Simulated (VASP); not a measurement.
CrI2:

```
Cr I
1.0
     0.00000    3.59514    3.59514
     3.59514    0.00000    3.59514
     3.59514    3.59514    0.00000
Cr I
1 2
Direct
  0.00000 0.00000 0.00000
  0.25000 0.25000 0.25000
  0.75000 0.75000 0.75000
```

Measurements of this composition are mostly on another form, of space group No. 36.

Base run:

```yaml
Program: VASP 6.6.1
Functional: PBE
Potentials_or_basis: VASP PAW PBE potentials, release 64 (Cr_pv, I)
Cutoff: 520 eV
k_mesh: 5 × 5 × 5
Occupations: gaussian, width 0.05 eV
Spin: collinear spin, ferromagnetic start
Starting_moments: "[3.0, 0.0, 0.0] μB"
Hubbard_terms: Cr d U = 8 eV
```

Its results: pressure 4.1 GPa; site moments Cr +4.40; I -0.29 μB.

**Question.** The run is repeated on the same cell with these changes: further incar settings from ALGO = Normal; EDIFF = 1e-06 to ALGO = Fast; EDIFF = 1e-06; fixed moment from none to 0 μB. What comes out?

**Answer.** Pressure 3.6 GPa; site moments Cr -0.64; I +0.23 μB.

Caveats: the moment is held away from its start (some runs); the total moment is fixed, so each spin has its own Fermi level (some runs).

Cost: of two timed runs behind this (PBE+U single point; inputs of 3 atoms), the shorter took 54 s of wall time and the longer 2.4 min, on one MPI rank of Intel Xeon Platinum 8259CL (Skylake/Cascade Lake). Launch command: `mpirun -np 1 vasp_std > vasp.out`. The hosts were shared with other jobs.
